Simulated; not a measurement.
input.yaml

```yaml
crystal:
  lattice:
    - [0.0, 1.9938337538, 1.9938337538]
    - [1.9938337538, 0.0, 1.9938337538]
    - [1.9938337538, 1.9938337538, 0.0]
  atoms:
    - { symbol: Pt, position: [0.0, 0.0, 0.0] }
hamiltonian:
  xc: revpbe
  pseudopotentials:
    kind: paw
    paw:
      Pt: "pseudopotentials/Pt.paw"
basis:
  ecutwfc: 420
  fft_grid_basis: typed
kpoints:
  mp_grid: { grid: [7, 7, 7], shift: [0, 0, 0] }
magnetization:
  spin_polarized: false
scf:
  occupations: { method: fermi_dirac, width: 0.1 }
```

and its output:

```
Engine: dft, x86_64-unknown-linux-gnu
Pseudopotentials: kind: paw
Pseudopotential: Pt, paw, valence charge 18, recommended cutoff 420 eV (normal) 
Functional definition: revPBE
  parameter kappa = 1.245
  parameter beta = 0.06672455060314922
  exchange = pbe_x(kappa = kappa, mu = beta*pi^2/3)
  correlation = pbe_c(beta = beta)
Crystal: 1 atoms, lattice volume = 15.852 Å³
Basis set: ecut = 420 eV, 331 PW (Γ)
Bands: 13, of which v1, the nominal top of the filled ones, is band 9 counted from 1 (8 counted from 0)
Symmetry: 48 space group operations
Space group: Fm-3m (ITA 225), of the structure as read, at distance tolerance 2.5e-5 Å
k-points: 20 of 343
Non-local potential: Pt, projectors of the file, l = 0: 3, l = 1: 2, l = 2: 2, l = 3: 1
PAW form: soft (Blöchl's): semilocal exchange-correlation on the pseudo side does not see the compensation charge
PAW frozen core: Pt, regenerated for the run's functional, and the local potential with it (the file was generated under x = pbe(κ = 0.804, μ = 0.2195149727645171), c = pbe(β = 0.06672455060314922))
PAW one-centre angular grid: Pt, 590 points (default); XC on 64 Gauss nodes
Initial density: superposition of atomic densities (neutral atoms: chi_scale 0, normalization atom), corrected by the library's trained network
Initial wavefunctions: pseudopotential atomic-orbital guess
Functional: x = revpbe(κ = 1.245, μ = 0.2195149727645171), c = pbe(β = 0.06672455060314922)
SCF iter   1: F=—  HF=-12532.826466 eV  |F-HF|=—  |Δ(HF+E_count)|=         —  Δρ=5.46e-3  dr2=3.34e-3  ethr=1.77e-3  ⟨swp⟩=5.0  Hψ=1376  notcnv=0
SCF iter   2: F=—  HF=-12532.826230 eV  |F-HF|=—  |Δ(HF+E_count)|=   2.36e-4  Δρ=2.53e-3  dr2=5.73e-4  ethr=1.86e-5  ⟨swp⟩=1.9  Hψ=480  notcnv=0
SCF iter   3: F=—  HF=-12532.826244 eV  |F-HF|=—  |Δ(HF+E_count)|=   1.44e-5  Δρ=4.05e-4  dr2=6.64e-6  ethr=3.18e-6  ⟨swp⟩=2.0  Hψ=359  notcnv=0
SCF iter   4: F=—  HF=-12532.826254 eV  |F-HF|=—  |Δ(HF+E_count)|=   9.89e-6  Δρ=2.77e-5  dr2=5.89e-8  ethr=3.69e-8  ⟨swp⟩=2.6  Hψ=468  notcnv=0
iter 5 did not close the SCF: its close was put off for the readings that it lacked (scf_convergence_deferred on its scf_iter line)
SCF iter   5: F=-12532.826254 eV  HF=-12532.826254 eV  |F-HF|=9.77e-10  |Δ(HF+E_count)|=   7.74e-9  Δρ=6.95e-6  dr2=3.23e-9  ethr=3.27e-10  ⟨swp⟩=1.4  Hψ=279  notcnv=0
SCF iter   6: F=-12532.826254 eV  HF=-12532.826254 eV  |F-HF|=1.82e-11  |Δ(HF+E_count)|=   1.56e-9  Δρ=5.06e-7  dr2=3.02e-11  ethr=1.79e-11  ⟨swp⟩=1.0  Hψ=692  notcnv=0
SCF 1 converged in 6 iterations: F = -12532.826254 eV  dr2 = 3.02e-11
SCF converged after 6 iterations
Free energy (F): -12532.826254 eV
Harris-Foulkes:  -12532.826254 eV  (|F-HF|=1.82e-11)
Internal energy: -12532.764660 eV  (E = F + TS)
E sigma→0 (E₀):  -12532.795457 eV
Entropy (-TS):   -0.061594 eV (-61.594 meV/atom)
Fermi energy:    22.068256 eV
--- Per-component energies (eV) ---
  E_band       = -149.344061
  E_kinetic    = 636.989686
  E_local      = -1528.034212  (includes V_loc(G=0)·N_el)
  E_nonlocal   = 199.594841
  E_hartree    = 566.084644
  E_xc         = -261.613768
  E_vxc        = -302.310364  (∫ρ·V_xc dr)
  E_paw        = -9463.664085  (= ΣΔE_a)
  E_vpaw       = -287.753247  (= ΣTr[D̂ρ^β])
  E_aug_tail   = 0.000206  (compensation charges beyond the density's cutoff)
  E_ewald      = -2682.094961
  E_core_change = -0.027013  (= ΣΔE_core)
  E_smearing   = -0.061594  (= −TS)
  E_closure    = 0.000000  (closes the sum)
  Σ components = -12532.826254   (vs F -12532.826254, Δ=0.00e0)
```

Timing: the run behind this took 0.4 s on 4 threads (processor not recorded). The program was a development build.
